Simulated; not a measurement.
All cells below were computed with r2SCAN (plane-wave PAW, no spin polarisation, atoms fixed as given).

**Question.** Which of them gave these results: gap on the mesh 3.78 eV, pressure 4.5 GPa, largest force 1.44 eV/Å, largest positive Bader charge +1.10 e?
A.
Y2Pd (500 eV, 4×4×4 mesh on the cell that ran, as a rule the primitive one, tetrahedron)
```cif
data_structure
_symmetry_space_group_name_H-M 'P 1'
_symmetry_Int_Tables_number 1
_cell_length_a 5.8446
_cell_length_b 5.9481
_cell_length_c 5.7994
_cell_angle_alpha 105.166
_cell_angle_beta 122.037
_cell_angle_gamma 59.980
_cell_volume 147.98
loop_
_atom_site_label
_atom_site_type_symbol
_atom_site_fract_x
_atom_site_fract_y
_atom_site_fract_z
_atom_site_occupancy
Y1 Y 0.64946 0.50801 0.82802 1
Y2 Y 0.16371 0.18676 0.50906 1
Y3 Y 0.33994 0.50681 0.19405 1
Y4 Y 0.82095 0.82493 0.50404 1
Pd1 Pd 0.23516 0.01165 0.00690 1
Pd2 Pd 0.74192 0.98880 0.98124 1
```
B.
CsPbBr3 (500 eV, 3×3×3 mesh on the cell that ran, as a rule the primitive one, tetrahedron)
```cif
data_structure
_symmetry_space_group_name_H-M 'P 1'
_symmetry_Int_Tables_number 1
_cell_length_a 5.7240
_cell_length_b 5.7822
_cell_length_c 5.5183
_cell_angle_alpha 90.345
_cell_angle_beta 90.115
_cell_angle_gamma 90.494
_cell_volume 182.63
loop_
_atom_site_label
_atom_site_type_symbol
_atom_site_fract_x
_atom_site_fract_y
_atom_site_fract_z
_atom_site_occupancy
Br1 Br 0.99061 0.45692 0.52303 1
Br2 Br 0.49889 0.95763 0.48128 1
Br3 Br 0.53255 0.53436 0.01039 1
Pb1 Pb 0.46787 0.50235 0.51594 1
Cs1 Cs 0.00706 0.04537 0.99060 1
```
C.
La3Zn (500 eV, 4×4×4 mesh on the cell that ran, as a rule the primitive one, cold 0.1033 eV)
```
La Zn
1.0
     4.99055   -0.01265    0.01023
    -0.01265    4.97969    0.03105
     0.01023    0.03105    4.99725
La Zn
3 1
Direct
  0.00569 0.48571 0.50869
  0.49329 0.99478 0.47778
  0.48900 0.49350 0.99351
  0.99243 0.99577 0.00981
```

**Answer.** B. The others gave La3Zn: no gap, -0.8 GPa; Y2Pd: no gap, 1.9 GPa.

Origins: La3Zn, a cell with some sites substituted; Y2Pd, a cell with some sites substituted; CsPbBr3, a strained cell with displaced atoms. Caveats for one or more cells: many states at the Fermi level without spin polarisation, so a magnetic state may lie lower; the k mesh is coarse if the cell is a metal; empty levels are not fully converged; an odd or shifted mesh can miss the band edges, so this level's true gap may be smaller; no spin-orbit coupling, which can shift this gap by tenths of an eV.

Run times: 3 timed runs behind this (inputs of 4 to 6 atoms) took 55 to 98 s of wall time each, on 2 threads (processor not recorded). The program was a development build.
